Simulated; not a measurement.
**GePt3: from a guess to a relaxed structure**

The task: take a trial cell of GePt3 to zero force and stress.

Method: DFT PBE, scalar-relativistic, plane waves, PAW.

## (1) Starting point

Symmetry: Fm-3m, No. 225, cubic system. The conventional cell has a = 6.392 Å, b = 6.392 Å, c = 6.392 Å, α = 90.00°, β = 90.00°, γ = 90.00°. Around Ge (site symmetry m-3m) lie 8 Pt at 2.77 Å. Around Pt (site symmetry -43m) lie 4 Ge at 2.77 Å and 4 Pt at 2.77 Å. Pt (site symmetry m-3m) has 8 Pt at 2.77 Å in its first shell of neighbours.

As a file:

```
CELL_PARAMETERS angstrom
0.00000 3.19614 3.19614
3.19614 0.00000 3.19614
3.19614 3.19614 0.00000
ATOMIC_POSITIONS crystal
Ge 0.00000 0.00000 0.00000
Pt 0.25000 0.25000 0.25000
Pt 0.75000 0.75000 0.75000
Pt 0.50000 0.50000 0.50000
```

The cell is invented: species swapped into a database cell of NaHg3 (Fm-3m, No. 225), with Ge on the Na sites and Pt on the Hg sites. The dimensions are guesses.

## (2) A first look at the guess

input.yaml

```yaml
crystal:
  lattice:
    - [0.0, 3.1961449, 3.1961449]
    - [3.1961449, 0.0, 3.1961449]
    - [3.1961449, 3.1961449, 0.0]
  atoms:
    - { symbol: Ge, position: [0.0, 0.0, 0.0] }
    - { symbol: Pt, position: [0.25, 0.25, 0.25] }
    - { symbol: Pt, position: [0.75, 0.75, 0.75] }
    - { symbol: Pt, position: [0.5, 0.5, 0.5] }
basis:
  ecutwfc: 420
kpoints:
  mp_grid: { grid: [6, 6, 6] }
hamiltonian:
  xc: pbe
scf:
  occupations: { method: gaussian, width: 0.1 }
  lower_state_search: "off"
output:
  forces: true
  stress: true
  eigenvalues: true
```

The run is started by

```console
dft run input.yaml --threads 1 --pin off --max-ram 2560MiB --backend cpu --events-out ev --progress --plain --runs-dir out
```

Further runs follow: a loose first relaxation; relaxation on the finer mesh.

Q: Predict the outcome of this session. Wanted: conventional cell; volume; energy over the elements; gap on the mesh.

As calculated:

| quantity | value |
| --- | --- |
| symmetry at the end (tolerance 0.05 Å) | space group Fm-3m (No. 225) |
| conventional cell | a = 6.329 Å, b = 6.329 Å, c = 6.329 Å, α = 90.00°, β = 90.00°, γ = 90.00° |
| volume | 15.84 Å³/atom |
| energy over the elements | -0.08 eV/atom |
| gap on the mesh | none (metal) |

**Reading.** The space group Fm-3m (No. 225) is kept, and the volume per atom shrinks by 2.9 % from the first guess. It lies below the elements, which doesn't yet make it stable: competing phases were not computed in this session. No finished test with a distortion of lower symmetry is shown, so the end may be a saddle point. The runs treat Pt without spin-orbit coupling.

Wall time of the runs with 4 atoms in the input, where recorded: PBE single point, 3.8 s; PBE cell relaxation (2 runs), 20 to 34 s each. They ran on one thread of Intel Xeon at 2.5 GHz (Skylake/Cascade Lake). The times give a sense of scale, and aren't a controlled comparison. The hosts were shared, so the times are rough. The program was a development build.
